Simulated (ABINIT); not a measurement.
The system is Si3S.

```xyz
4
Lattice="2.9449 0.0000 0.0000 -1.4724 2.5503 0.0000 0.0000 0.0000 7.4586" Properties=species:S:1:pos:R:3 pbc="T T T"
Si    0.0000    0.0000    5.2126
Si    0.0000    0.0000    2.2459
Si    0.0000    1.7002    0.0000
S     0.0000    1.7002    3.7293
```

The cell was built by a generator and needn't be a form met in nature.

Base run:

```yaml
Program: ABINIT 10.8.3 (patched build)
Functional: PW91
Potentials_or_basis: SG15 NC PBE v1.2
Cutoff: 599 eV
k_mesh: 8 × 8 × 3
Occupations: fermi-dirac, width 0.05 eV
Spin: no spin polarisation
```

Its results: band gap on the k mesh none (metal or under the smearing width); pressure 20.4 GPa; largest force 4.203 eV/Å.

Question: The run is repeated on the same cell with these changes: functional from PW91 to PBE; potentials or basis from SG15 NC PBE v1.2 to PseudoDojo NC SR PBE v0.4 stringent; cutoff from 599 eV to 571 eV. What comes out?

Answer: Band gap on the k mesh none (metal or under the smearing width); pressure 18.5 GPa; largest force 4.076 eV/Å.

Caveats: so large a pressure means that the cell lies far from this level's equilibrium, or that cutoff or potentials fall short; this build's PW91 may differ from other programs' (some runs); the potentials were made for another functional, which shifts forces and pressure (some runs); the cutoff is short for stress, so the pressure is rough (some runs); forces of over 1 eV/Å show positions far from the minimum, so gaps and moduli don't describe the material at rest (some runs).

Wall time of the runs with 4 atoms in the input: PBE single point, 11 s on one thread of Arm Neoverse V2; PW91 single point, 12 s on one thread of AMD EPYC 7R43 (Zen 3). Launch command: `abinit run.abi > log 2>&1`. This isn't a like-for-like benchmark. The hosts were shared with other jobs.
